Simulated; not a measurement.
**Structures of CdH₃: which is lowest?**

Plane-wave DFT with scalar-relativistic PAW potentials, cutoff 420 eV, Γ-centred meshes chosen by cell and gap, Gaussian smearing with energies taken to zero width. Every cell was relaxed (cell and atoms) in a run of its own, within the symmetry of its start. Functional: PBE.

Relaxed structures (starts from databases or built by putting these elements on another compound's sites):
A. P6_3/mcm, 8 atoms in the computed cell, a = 5.170 Å, c = 5.294 Å; sites (symmetry × multiplicity) Cd -3.m × 2, H m2m × 6; start: built
B. Pm-3m, 4 atoms in the computed cell, a = 3.236 Å; sites (symmetry × multiplicity) Cd m-3m × 1, H 4/mm.m × 3; start: built
C. P6/mmm, 4 atoms in the computed cell, a = 3.673 Å, c = 3.730 Å; sites (symmetry × multiplicity) Cd 6/mmm × 1, H -6m2 × 2 + 6/mmm × 1; start: built

Question: Rank them by energy. Could pressure change the order?

Answer:
| structure | group | E − E(lowest) (meV/atom) | V (Å³/atom) | gap on mesh (eV) |
| --- | --- | --- | --- | --- |
| C | P6/mmm | 0.0 | 10.90 | 0.00 |
| A | P6_3/mcm | 87 | 15.32 | 0.00 |
| B | Pm-3m | 262 | 8.47 | 0.00 |

C is lowest, 87 meV/atom under A. B is denser by 2.43 Å³/atom, so pressure favours it: ΔE/ΔV, with ΔE in eV and 1 eV/Å³ = 160.2 GPa, gives about 17 GPa for equal enthalpy if both cells were rigid; at such pressures compression changes ΔV much, so this is a scale only. Other structures may lie lower than all of these, and vibrations aren't counted.

Time and hardware: 3 timed runs behind this (PBE cell relaxation; inputs of 4 to 8 atoms) needed 18 to 46 s of wall time each, on one thread of AMD EPYC 7R43 (Zen 3). Launch command: `dft run input.yaml --threads 1 --pin off --max-ram 2560MiB --backend cpu --events-out ev --progress --plain --runs-dir out`. The hosts were shared with other jobs. The program was a development build.
